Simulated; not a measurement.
Level: r2SCAN, collinear spin; 500 eV; 5×5×5 Γ-centred mesh; fermi-dirac occupations (width 0.1 eV); the program, fixed geometry. The cell carries a charge of +2 e on a uniform background.

Computed maps in the lattice plane spanned by b (left to right, 6.46 Å, 20 points from zero) and c (bottom to top, 6.46 Å, 20 points from zero), 60° apart, at height 0.000 along a. The fields are smooth PAW ones with compensation charges, not the true ones near nuclei.

Valence density. Digits on a logarithmic scale: 0 up to 0.03 e/Å³, each further digit a factor of 1.6, 9 from 1.3 e/Å³ up:
```
77765445677776544567
77764333467776433346
67765322356776532235
67776432346777643234
56776543345677654334
66777665556677766545
67777776666777777666
77777777777777777777
77776677877877667777
57766566775776656677
77765445677776544567
77764333567876533346
67765322356776532235
67776432346777643234
56776543345677654334
66777665456677766545
67777776666777777666
77777777777777777777
77776677777777667777
57766566775776656677
```

ELF. Ten even steps from '0' (0.00) to '9' (0.93):
```
00354334530035433453
67753101357765310135
89985100158998410014
79997300037999730003
67887531135788763113
77656775457765677434
89855898778985589855
69986899858998689963
07997799811999779970
00787578810188757870
00355335751157533553
67653101478887410135
89984100158998510014
79997300037999730003
57887531135788753113
77656774357765677534
89855898558985589855
69986899637998689973
07997799700799779970
00687578600068767860
```

Problem. The cell is B$_{8}$P$_{7}$. Which atoms lie within 0.2 Å of this plane, and where (fractions of b and c)?

Solution. B at (1.00, 1.00), B at (1.00, 0.50), B at (0.50, 1.00), B at (0.50, 0.50). The whole cell:
```
B P
1.0
     0.00000    4.56729    4.56729
     4.56729    0.00000    4.56729
     4.56729    4.56729    0.00000
B P
8 7
Direct
  0.00000 0.00000 0.00000
  0.00000 0.00000 0.50000
  0.00000 0.50000 0.00000
  0.01239 0.49587 0.49587
  0.50000 0.00000 0.00000
  0.49587 0.01239 0.49587
  0.49587 0.49587 0.01239
  0.49587 0.49587 0.49587
  0.12500 0.12500 0.12500
  0.12500 0.12500 0.62500
  0.12500 0.62500 0.12500
  0.12500 0.62500 0.62500
  0.62500 0.12500 0.12500
  0.62500 0.12500 0.62500
  0.62500 0.62500 0.12500
```

The state carries no moments; the state need not be the lowest.

Origin: a cell with a point defect, so it need not be a known compound. Caveats: atoms or cell far from equilibrium; charged cell with a uniform background.

Cost: the run behind this (15 atoms in its input) took 3.3 min (wall time) on 2 threads (processor not recorded). The program was a development build.
